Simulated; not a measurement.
## Structure optimisation: silicon, omega (AlB2-type)

Method: DFT, PBE, plane waves (420 eV) with PAW, scalar-relativistic.

k-point mesh 8×8×12, Fermi-Dirac smearing 0.1 eV, no spin polarisation. Cell and atoms relax.

Starting structure:

```yaml
crystal:
  lattice:
    - [4.3942991671, 0.0, 0.0]
    - [-2.1971495836, 3.8055747106, 0.0]
    - [0.0, 0.0, 2.6937053894]
  atoms:
    - { symbol: Si, position: [0.0, 0.0, 0.0] }
    - { symbol: Si, position: [0.3333333333, 0.6666666667, 0.5] }
    - { symbol: Si, position: [0.6666666667, 0.3333333333, 0.5] }
hamiltonian:
  xc: pbe
  pseudopotentials:
    kind: paw
    paw:
      Si: "pseudopotentials/Si.paw"
basis:
  ecutwfc: 420
  fft_grid_basis: typed
kpoints:
  mp_grid: { grid: [8, 8, 12], shift: [0, 0, 0] }
magnetization:
  spin_polarized: false
scf:
  occupations: { method: fermi_dirac, width: 0.1 }
relax:
  max_steps: 60
  f_tol: 0.01
  cell: {}
```

**Question.** What cell does the relaxation end in?

**Answer.** P6/mmm with a = 4.474 Å, c = 2.562 Å (c/a = 0.573); 14.81 Å³ per atom against 15.02 at the start (-1.4 %).

**Question.** How much energy does the relaxation gain?

**Answer.** 18.2 meV per atom.

Timing: the PBE relaxation behind this (3 atoms in its input) took 33 s of wall time on one thread of Intel Xeon Platinum 8259CL (Skylake/Cascade Lake). Command: `dft run input.yaml --threads 1 --pin off --max-ram 3584MiB --backend cpu --events-out ev --progress --plain --runs-dir out`. The host was shared, so the time is rough. The program was a development build.
